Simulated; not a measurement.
The system is AlCl.

```xyz
2
Lattice="0.0000 2.8486 2.8486 2.8486 0.0000 2.8486 2.8486 2.8486 0.0000" Properties=species:S:1:pos:R:3 pbc="T T T"
Al    2.8486    2.8486    2.8486
Cl    0.0000    0.0000    0.0000
```

The cell was built by a generator and needn't be a form met in nature.

- Program: an electronic-structure code
- Task: relaxation of cell and atoms
- Functional: PBEsol0
- Potentials or basis: built-in PAW
- Cutoff: 420 eV (not typed: the program's choice for these potentials)
- k mesh: 4 × 4 × 4
- Occupations: fermi-dirac, width 0.05 eV
- Spin: no spin polarisation

At the start: volume 23.12 Å³/atom.

Q: How do energy, volume and symmetry change on relaxing?

A: It ends after 6 steps and the volume is 27.46 Å³/atom (+18.8 %); space group Fm-3m (No. 225, to 0.05 Å).

The path:
| step | energy change (eV) | largest force (eV/Å) | volume (Å³) |
| --- | --- | --- | --- |
| 1 | 0.0000 | 0.0000 | 46.23 |
| 2 | -0.0888 | 0.0000 | 50.00 |
| 3 | -0.1199 | 0.0000 | 57.46 |
| 4 | -0.1286 | 0.0000 | 55.25 |
| 5 | -0.1288 | 0.0000 | 54.92 |
| 6 | -0.1295 | 0.0000 | 54.92 |

Final structure:
```xyz
2
Lattice="0.0000 3.0170 3.0170 3.0170 0.0000 3.0170 3.0170 3.0170 0.0000" Properties=species:S:1:pos:R:3 pbc="T T T"
Al    3.0170    3.0170    3.0170
Cl    0.0000    0.0000    0.0000
```

Caveat: the k mesh is coarse (spacing up to 0.48 Å⁻¹), so the values aren't converged, least of all with exact exchange; the volume moved by over 15 %; the plane-wave basis is chosen anew once the cell has moved, so the energies of steps on either side of that aren't comparable; the PAW data sets come from PBE, with cores solved anew for the run's functional, which leaves a small shift of forces and pressure.

The PBEsol0 cell relaxation behind this (2 atoms in its input) needed 79 s on one NVIDIA H100 GPU, with 2 threads of AMD EPYC 7R13 (Zen 3). The host was shared, and the program was a development build.
